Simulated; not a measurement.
**Formation energy of LaNi₂P₂ (ThCr2Si2-type structure)**

Level of theory: DFT, PBE with spin–orbit coupling, two-component spinors; plane waves to 420 eV with PAW datasets, Γ-centred 10×10×10 mesh, 0.05 eV Gaussian smearing; PAW files: the program's generated set soft_2.

The start was a prototype's sites filled with these elements; the Crystallography Open Database holds the compound in this structure.

The structure is tetragonal, space group I4/mmm (No. 139). The conventional cell has a = 4.008 Å, b = 4.008 Å, c = 9.681 Å, α = 90.00°, β = 90.00°, γ = 90.00°. Around La (site symmetry 4/mmm) lie 10 P at 3.11 to 3.57 Å and 8 Ni at 3.14 Å. Around Ni (site symmetry -4m2) lie 4 P at 2.31 Å. P (site symmetry 4mm) is surrounded by 4 Ni at 2.31 Å and 1 P at 2.54 Å. (Shells end 15 % past the nearest neighbour.)

The elements were computed in their standard states with the same datasets, cutoff and functional. Total energies depend on the potentials used, so only differences within one code and one set of settings carry meaning.

Energy of the relaxed cell (5 atoms, smearing extrapolated to zero): -19451.869 eV. Elements, in eV/atom: La -6255.409, Ni -5840.032, P -755.678.

**Question.** What is the formation energy?

**Answer.** [-19451.869 − (1 × -6255.409 + 2 × -5840.032 + 2 × -755.678)] / 5 = -1.01 eV/atom, or -97 kJ per mole of atoms.

The value is for 0 K, without zero-point energy. A negative value shows stability against the elements alone, not against other compounds or structures.

With 57 valence electrons in the calculation's cell and no magnetic order, the Kramers pairs of bands, two electrons each, can't all be full or empty: band theory demands a metal. (Only strong correlation, outside this picture, could make a Mott insulator of it.)

The starting moments died out; a magnetic state reached from other starts isn't excluded.

Run time: the run behind this (5 atoms in its input, 3 SCF iterations) took 6.9 min of wall time on 4 threads of Intel Xeon at 2.5 GHz (Skylake/Cascade Lake), with a peak memory of 2.8 GiB. Command: `dft run input.yaml --threads 4 --pin off --max-ram 8192MiB --backend cpu --events-out ev --progress --plain --runs-dir out`. The host was shared with other jobs. The program was a development build.
